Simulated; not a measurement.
## A sheet of CaCl2 under strain

A free-standing layer, 3 atoms in a cell of 3.888 × 3.888 Å at 120° (1H type), 3.24 Å between its outer nuclei, built from a prototype, its stability not tested in these runs. The program: PBE+D3(BJ), PAW, 420 eV, 9×9×1 mesh. It is strained by x per cent equally along both axes, atoms relaxed; y is the tensile stress along x per length. The small cell can't ripple, as a free sheet would under compression.

| x (%) | y (N/m) |
| --- | --- |
| -4.0 | -2.10 |
| -2.0 | -0.97 |
| 0.0 | 0.00 |
| 2.0 | 0.85 |
| 4.0 | 1.59 |
| 7.0 | ? |

**Question.** Fit y = c1 x + c2 x² to the other rows, give the stiffness, and predict the missing row.

**Answer.** Least squares on the rows shown. y = 0.4600 x − 0.01588 x². The stiffness C11 + C12 is 100 c1 = 46 N/m, and the parabola would peak at x = 14 %, far outside the rows, so that is no strength. At x = 7.0 the fit asked for gives 2.44 N/m. The run gave 2.50 N/m, so the fit is 0.06 N/m too low, a small miss on the scale of the series. The form still works here, 38 % of the fitted range beyond its end.

Wall time of the runs with 3 atoms in the input, where recorded: PBE+D3(BJ) cell relaxation, 22 s; PBE+D3(BJ) relaxation (5 runs), 32 to 43 s each. They ran on one thread (processor not recorded). The times give a sense of scale, and aren't a controlled comparison. The program was a development build.
